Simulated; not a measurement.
# GaF (F-43m): a series of runs, part 2 of 2

Earlier steps stand in the parts before.

## Step 3: Elastic constants, PBEsol

Contents of input.yaml:

```yaml
crystal:
  lattice:
    - [0.0, 2.57696028, 2.57696028]
    - [2.57696028, 0.0, 2.57696028]
    - [2.57696028, 2.57696028, 0.0]
  atoms:
    - { symbol: Ga, position: [0.25, 0.25, 0.25] }
    - { symbol: F, position: [0.0, 0.0, 0.0] }
hamiltonian:
  xc: pbesol
  pseudopotentials: { kind: paw }
kpoints:
  mp_grid: { grid: [7, 7, 7] }
scf:
  occupations: { method: fixed }
output:
  forces: true
  stress: true
elastic:
  mode: relaxed_ion
  stencil: two_point
```

Potentials or basis: built-in PAW.

Command:

```console
dft run input.yaml --threads 2 --pin off --max-ram 5632MiB --backend cpu --events-out ev --progress --plain --runs-dir out
```

Run time: 20 s. Hardware: 2 threads of Arm Neoverse N1, shared host; peak memory 0.34 GiB.

It converged, with:

```
Free energy                     : -4543.1581 eV
Pressure                        : 10.9 GPa
Band gap on the k mesh          : 1.07 eV, direct
Elastic constants C11, C12, C44 : 54, 79, -61 GPa
Voigt bulk modulus              : 71 GPa
```

Levels at points of the mesh, in eV from the valence-band top:
| k point | band 8 | band 9 | band 10 | band 11 | band 12 | band 13 |
| --- | --- | --- | --- | --- | --- | --- |
| (0.00, 0.00, 0.00) | -5.57 | -5.57 | -5.41 | 6.64 | 6.64 | 6.64 |

Elastic tensor in Voigt notation (GPa, in the Cartesian axes of the cell as first typed):
```
 54  79  79   0   0   0
 79  54  79   0   0   0
 79  79  54   0   0   0
  0   0   0 -61   0   0
  0   0   0   0 -61   0
  0   0   0   0   0 -61
```

Caveat: the cell is more than 3 GPa from zero pressure, which shifts response properties; odd divisions of the mesh miss points on the zone boundary, where band edges often lie, so the gap on the mesh can be too wide; the elastic tensor has a negative eigenvalue, so either the cell is unstable as it stands or the mesh is too thin; the pressure holds a Pulay correction of +0.4 GPa for the finite cutoff; the PAW data sets come from PBE, with cores solved anew for the run's functional, which leaves a small shift of forces and pressure. PBEsol gaps usually lie below the measured ones, often by a third to a half.

## Step 4: Elastic constants, PBE

Changes to input.yaml since step 3:

```diff
@@ -9,3 +9,3 @@
 hamiltonian:
-  xc: pbesol
+  xc: pbe
   pseudopotentials: { kind: paw }
```

Potentials or basis: built-in PAW.

Command:

```console
dft run input.yaml --threads 2 --pin off --max-ram 5632MiB --backend cpu --events-out ev --progress --plain --runs-dir out
```

Standard output:

```text
Warning: RAYON_NUM_THREADS=2 ignored (pool sized by the plan → 2); use --threads N
Engine: dft, aarch64-unknown-linux-gnu
Pseudopotentials: kind: paw
Pseudopotential: Ga, paw, valence charge 13, recommended cutoff 420 eV (normal), Ga.paw
Pseudopotential: F, paw, valence charge 7, recommended cutoff 420 eV (normal), F.paw
Functional definition: PBE
  parameter kappa = 0.804
  parameter beta = 0.06672455060314922
  exchange = pbe_x(kappa = kappa, mu = beta*pi^2/3)
  correlation = pbe_c(beta = beta)
Crystal: 2 atoms, lattice volume = 34.226 Å³
Basis set: ecut = 420 eV, 645 PW (Γ), exchange–correlation on 50×50×50 points (8 copies of the dense FFT grid, shifted against one another)
Bands: 14, of which v1, the nominal top of the filled ones, is band 10 counted from 1 (9 counted from 0)
Symmetry: 24 space group operations
Space group: F-43m (ITA 216), of the structure as read, at distance tolerance 3.2e-5 Å
k-points: 20 of 343 (time reversal used)
Non-local potential: Ga, projectors of the file, l = 0: 2, l = 1: 2, l = 2: 3, l = 3: 1
Non-local potential: F, projectors of the file, l = 0: 2, l = 1: 2, l = 2: 1
PAW form: soft (Blöchl's): semilocal exchange-correlation on the pseudo side does not see the compensation charge
[... 164 lines left out ...]
  k-point 1: bands = ["-18.3181", "-8.3663", "-8.3663", "-8.3536", "-8.2843", "-8.2843", "-0.4413", "0.4988", "0.4988", "1.9141", "11.4536", "12.8254", "12.8254", "18.1240"]
  k-point 2: bands = ["-18.2705", "-8.3530", "-8.3530", "-8.2990", "-8.2793", "-8.2793", "-1.2693", "0.3981", "0.3981", "3.2364", "9.4570", "12.7907", "12.7907", "17.3390"]
  k-point 19: bands = ["-18.1941", "-8.3313", "-8.3136", "-8.2815", "-8.2755", "-8.2036", "-1.4261", "-0.4600", "-0.0878", "5.9908", "8.2457", "9.9976", "11.6493", "15.8352"]
--- Elastic constants: 2 strain directions × 2 members + reference (group order 24) ---
  dense FFT box of the reference and of every strained cell: 25×25×25
  strains applied: 11, 23; error gains: componentwise 1.00 (the most a stress slope's error grows in a printed constant), spectral 1.73 (1 for all six strains in a standard setting)
  C = ∂σ_k/∂η_j (tension-positive GPa; Voigt order 11 22 33 23 13 12):
        58.187     87.317     87.317     -0.000      0.000      0.000
        87.317     58.187     87.317      0.000      0.000     -0.000
        87.317     87.317     58.187      0.000      0.000      0.000
        -0.000     -0.000     -0.000    -65.207      0.000     -0.000
        -0.000     -0.000     -0.000     -0.000    -65.207      0.000
         0.000     -0.000      0.000     -0.000      0.000    -65.207
  reference stress σ⁰ (GPa):    -14.494    -14.494    -14.494     -0.000     -0.000     -0.000
  C* (energy form; C + prestress term) asymmetry max|C*_kj − C*_jk| = 1.421e-14 GPa — a small one proves nothing (zero by symmetry where the batch's group is 432, −43m or m−3m); a large one is finite-difference/SCF noise where every solve meets its electron count
  moduli (Voigt/Reuss/Hill, GPa): K = 77.61/77.61/77.61   G = -44.95/-27.27/-36.11   E = -128.23   ν = 0.775
  mechanically stable: NO (min eigenvalue of sym C = -65.21 GPa)
  strain η (Voigt 11):  stress-route row diagonal C_11 = 58.19 GPa, energy-path curvature d²(F+E_count+ΔE)/dδ²/Ω₀ = 59.88 GPa
         δ    σ_11 (GPa)             F (eV)   n_scf  n_hpsi   n_pw
    -2.000e-3     -14.6109       -4590.9796868       8   10659    676   relax 0 steps, max|allowed force component| 3.89e-16 eV/Å
     2.000e-3     -14.3782       -4590.9920607       8   10202    680   relax 0 steps, max|allowed force component| 2.22e-16 eV/Å
  strain η (Voigt 23):  stress-route row diagonal C_44 = -65.21 GPa, energy-path curvature d²(F+E_count+ΔE)/dδ²/Ω₀ = -56.28 GPa
         δ    σ_23 (GPa)             F (eV)   n_scf  n_hpsi   n_pw
    -2.000e-3       0.1304       -4590.9859368       9   16239    677   relax 3 steps, max|allowed force component| 1.08e-7 eV/Å
     2.000e-3      -0.1304       -4590.9859368       9   16215    677   relax 2 steps, max|allowed force component| 1.95e-8 eV/Å
```

elastic_members.tsv:

```text
[... 11 lines left out ...]
3	2.0000000000e-3	-1.4493134809e1	-1.4493719782e1	-1.4493719782e1	-1.3041409468e-1	-8.3597138013e-17	3.7572219719e-16	-4.5909859368e3	-4.5909859368e3	9	16215	677	2	1.9463499460e-8	0.0000000000e0	-3.5446866227e-1	-3.5276794810e-1	-3.5276794810e-1	-1.4299617500e-4	-0.0000000000e0	-5.4283855853e-19	1.2123105378e-4	0.0000000000e0
```

It took 13 s on 2 threads of Arm Neoverse V2, shared host; peak memory 0.34 GiB.

Results:

```yaml
Free_energy: -4590.9858 eV
Pressure: 14.5 GPa
Band_gap_on_the_k_mesh: 1.15 eV, direct
Elastic_constants_C11_C12_C44: 58, 87, -65 GPa
Voigt_bulk_modulus: 78 GPa
```

Levels at points of the mesh, in eV from the valence-band top:
| k point | band 8 | band 9 | band 10 | band 11 | band 12 | band 13 |
| --- | --- | --- | --- | --- | --- | --- |
| (0.00, 0.00, 0.00) | -5.56 | -5.56 | -5.36 | 6.70 | 6.70 | 6.70 |

Elastic tensor in Voigt notation (GPa, in the Cartesian axes of the cell as first typed):
```
 58  87  87   0   0   0
 87  58  87   0   0   0
 87  87  58   0   0   0
  0   0   0 -65   0   0
  0   0   0   0 -65   0
  0   0   0   0   0 -65
```

Caveat: the cell is more than 3 GPa from zero pressure, which shifts response properties; odd divisions of the mesh miss points on the zone boundary, where band edges often lie, so the gap on the mesh can be too wide; the elastic tensor has a negative eigenvalue, so either the cell is unstable as it stands or the mesh is too thin; the pressure holds a Pulay correction of +0.4 GPa for the finite cutoff. PBE gaps usually lie below the measured ones, often by a third to a half.

## Step 5: Born charges and dielectric tensor, PBE

Changes to input.yaml since step 4:

```diff
@@ -12,3 +12,3 @@
 kpoints:
-  mp_grid: { grid: [7, 7, 7] }
+  mp_grid: { grid: [9, 9, 9] }
 scf:
@@ -16,6 +16,4 @@
 output:
-  forces: true
-  stress: true
-elastic:
-  mode: relaxed_ion
-  stencil: two_point
+  eigenvalues: true
+dielectric:
+  method: response
```

Potentials or basis: built-in PAW.

Command:

```console
dft run input.yaml --threads 2 --pin off --max-ram 5632MiB --backend cpu --events-out ev --progress --plain --runs-dir out
```

Standard output:

```text
Warning: RAYON_NUM_THREADS=2 ignored (pool sized by the plan → 2); use --threads N
[... 9 set-up lines as earlier in the session ...]
Crystal: 2 atoms, lattice volume = 34.226 Å³
Basis set: ecut = 420 eV, 645 PW (Γ), exchange–correlation on 50×50×50 points (8 copies of the dense FFT grid, shifted against one another)
Bands: 14, of which v1, the nominal top of the filled ones, is band 10 counted from 1 (9 counted from 0)
[... 1 set-up line as earlier in the session ...]
k-points: 125 of 729 (irreducible under 4 space group operations, time reversal used)
[... 56 lines left out ...]
  Σ components = -4590.985982   (vs F -4590.985982, Δ=0.00e0)
--- Band table (eV; the first three rows and the last of 125) ---
  k-point 0: bands = ["-18.3397", "-8.3751", "-8.3751", "-8.3751", "-8.2848", "-8.2848", "0.5443", "0.5443", "0.5443", "0.7496", "12.8062", "12.8062", "12.8062", "17.3820"]
  k-point 1: bands = ["-18.3266", "-8.3699", "-8.3699", "-8.3624", "-8.2851", "-8.2851", "-0.2212", "0.5155", "0.5155", "1.6234", "11.8954", "12.8205", "12.8205", "18.0726"]
  k-point 2: bands = ["-18.2933", "-8.3589", "-8.3589", "-8.3267", "-8.2834", "-8.2834", "-0.9383", "0.4442", "0.4442", "2.6526", "10.3099", "12.8197", "12.8197", "17.7007"]
  k-point 124: bands = ["-18.2130", "-8.3382", "-8.3219", "-8.2890", "-8.2777", "-8.2208", "-1.4599", "-0.3375", "0.1500", "5.1737", "8.7301", "10.1629", "12.3818", "16.4141"]
--- Dielectric response (ions clamped): 3 representative field directions + reference, inside a basis on a mesh of 1728 k-points (Σ response iterations 15) ---
  ε∞ (high-frequency dielectric tensor):
        8.618926     0.000000    -0.000000
        0.000000     8.618926    -0.000000
       -0.000000    -0.000000     8.618926
  Born effective charges Z* (e; rows j = field, columns β = displacement):
    site 0:
         1.38428   -0.00000   -0.00000
        -0.00000    1.38428   -0.00000
         0.00000   -0.00000    1.38428
    site 1:
        -1.38428    0.00000    0.00000
         0.00000   -1.38428    0.00000
        -0.00000    0.00000   -1.38428
  Z* charge neutrality: 1.320e-3 e pre-enforcement
  solved inside a basis spanned on kpoints, on 12×12×12 k-points transformed towards the longest dipole: ε∞ is read to err by 2.7e-2, Z* by 1.5e-2 e (field_mesh: kpoints solves on kpoints); Z* is corrected for what the basis lacks
```

Run time: 31 s. Hardware: 2 threads of Arm Neoverse V2, shared host; peak memory 0.62 GiB.

Results:

```yaml
Free_energy: -4590.9860 eV
Band_gap_on_the_k_mesh: 1.01 eV, direct
Electronic_dielectric_tensor_diagonal: 8.62
Born_charges_mean_of_the_diagonal: Ga +1.38; F -1.38 e
```

Levels at points of the mesh, in eV from the valence-band top:
```
           k point  band 8  band 9  band 10  band 11  band 12  band 13
(0.00, 0.00, 0.00)   -5.58   -5.58    -5.37     6.69     6.69     6.69
```

Electronic dielectric tensor:
```
8.62 0.00 0.00
0.00 8.62 0.00
0.00 0.00 8.62
```

Born effective charge tensors (e):
atom 1, Ga
```
1.38 0.00 0.00
0.00 1.38 0.00
0.00 0.00 1.38
```
atom 2, F
```
-1.38  0.00  0.00
 0.00 -1.38  0.00
 0.00  0.00 -1.38
```

Caveat: odd divisions of the mesh miss points on the zone boundary, where band edges often lie, so the gap on the mesh can be too wide. A k mesh can miss the band edges.

## Step 6: Summary

```tsv
task	level	k mesh	atoms under strain	gap on the mesh (eV)	pressure (GPa)
phonons	PBEsol	7 × 7 × 7	-	1.07	-
elastic constants	PBEsol	7 × 7 × 7	relaxed	1.07	10.9
elastic constants	PBE	7 × 7 × 7	relaxed	1.15	14.5
Born charges and dielectric tensor	PBE	9 × 9 × 9	-	1.01	-
```

Alike in all rows: potentials or basis built-in PAW; no spin polarisation; cell as given; cutoff (eV) 420; smearing fixed.

On the cell as given the gap runs from 1.01 eV (PBE) to 1.15 eV (PBE); the meshes differ, which moves gaps too.

Caveats: odd divisions of the mesh miss points on the zone boundary, where band edges often lie, so the gap on the mesh can be too wide; the PAW data sets come from PBE, with cores solved anew for the run's functional, which leaves a small shift of forces and pressure (some runs); the cell is more than 3 GPa from zero pressure, which shifts response properties (some runs); the elastic tensor has a negative eigenvalue, so either the cell is unstable as it stands or the mesh is too thin (some runs).

Total energies depend on the potentials used, so only differences within one code and one set of settings carry meaning.
